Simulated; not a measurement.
**⁸¹Br nuclear quadrupole resonance in LiH2BrO**

Cell: a structure deposited in the COD, its atoms then relaxed with PBE in this cell.

```xyz
20
Lattice="4.0308 -3.9972 0.0000 4.0308 3.9972 0.0000 0.0000 0.0000 7.9461" Properties=species:S:1:pos:R:3 pbc="T T T"
Li    4.0308   -1.5211    1.9865
Li    4.0308    1.5211    5.9596
Li    0.0000    0.0000    3.9731
Li    0.0000    0.0000    0.0000
H     4.7991   -1.5414    4.4718
H     3.2624    1.5414    0.4987
H     4.7991    1.5414    3.4743
H     3.2624   -1.5414    7.4474
H     3.2624    1.5414    3.4743
H     4.7991   -1.5414    7.4474
H     3.2624   -1.5414    4.4718
H     4.7991    1.5414    0.4987
Br    1.9703    0.2407    1.9865
Br    6.0912   -0.2407    5.9596
Br    1.9703   -0.2407    5.9596
Br    6.0912    0.2407    1.9865
O     4.0308   -1.9337    3.9877
O     4.0308    1.9337    7.9608
O     4.0308    1.9337    3.9584
O     4.0308   -1.9337   -0.0147
```

Sites (sets of like atoms) are named by element and the number of their first atom in this list.

Method: Kohn–Sham DFT, r2SCAN, plane waves and PAW, scalar-relativistic, 500 eV cutoff, Γ-centred 4×4×3 k-points, Fermi–Dirac smearing 0.02 eV.

⁸¹Br: I = 3/2, Q = 257.9 mb (year-2017 value). Static lattice, zero field.

Q: At which frequencies do the ⁸¹Br NQR lines lie?

A: For I = 3/2 there is one line, ν = (|C_Q|/2)(1 + η²/3)^½.

| site | atoms | V_zz (10²¹ V/m²) | C_Q (MHz) | η | line frequencies (MHz) |
| --- | --- | --- | --- | --- | --- |
| Br | 13, 14, 15, 16 | 2.53 | 15.8 | 0.71 | 8.53 |

Q: And for ⁷⁹Br (I = 3/2, Q = 308.7 mb) on Br?

A: C_Q scales with Q to 18.9 MHz, with lines at 10.2 MHz.

The largest force is 0.5 eV/Å, so the atoms aren't at the calculated equilibrium and relaxing them would move these values. The entry's hydrogen positions were far off; the other atoms hardly move on relaxation.

The run behind this (20 atoms in its input) took 24 s of wall time on one thread of Intel Xeon Platinum 8488C (Sapphire Rapids). Command: `dft run input.yaml --threads 1 --pin off --max-ram 2560MiB --backend cpu --events-out ev --progress --plain --runs-dir out`. The host was shared, and the program was a development build.
